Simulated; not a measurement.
Cubic or hexagonal stacking in MgSe

Method: DFT PBE, scalar-relativistic, plane waves, PAW. All cells share a 420 eV cutoff and Γ-centred k meshes spaced about 0.3 Å⁻¹ or finer (0.25 for metals, 2π included). No spin polarisation.

Temperature and zero-point effects are left out.

```
       form       space group                      cell  V (Å³/atom)  gap on mesh (eV)    source
zinc blende   F-43m (No. 216)               a = 5.995 Å        26.93              2.54  invented
   wurtzite  P6_3mc (No. 186)  a = 4.258 Å, c = 6.863 Å        26.93              2.55  invented
```

Task: Which stacking is lower, and by how much per atom?

Result: The wurtzite form, by 5.0 meV/atom. The wurtzite cell has c/a = 1.612, below the ideal 1.633.

Task: Estimate the energy of the basal fault I1, the one with a single cubic-stacked layer, in the wurtzite form, counting only the coupling of neighbouring layers.

Result: Give each double layer a label, c where its two neighbours sit on different positions and h where they sit on the same. The zinc blende form is all c and the wurtzite form all h, so turning one layer from h to c costs the energy difference per pair of atoms: 5.0 × 2 = 10.0 meV. The I1 fault holds one c layer; the I2 fault holds two. One pair of atoms covers A = (√3/2)·a² with a = 4.258 Å, so A = 15.702 Å². Then γ = 1 × 10.0 meV / 15.702 Å² = 0.64 meV/Å², and with 1 meV/Å² = 16.022 mJ/m² that is 10 mJ/m². I2 costs about twice that. Couplings to farther layers and the strain of holding the other stacking on the host's lattice are left out.

Kohn–Sham gaps at this level usually fall short of measured ones.

Timing: 13 of the runs behind this (1 unconverged or failed) lasted 1.4 to 49 s of wall time each (median 5 s), on 1 to 3 threads of AMD EPYC 9R45 (Zen 5). Of these: PBE cell relaxation (11 runs, 2 to 8 atoms), 1.4 to 30 s each on one thread; PBE phonon run, 49 s on 3 threads. Each time covers all that its run computed. The machines were shared, so the times are rough. The program was a development build.
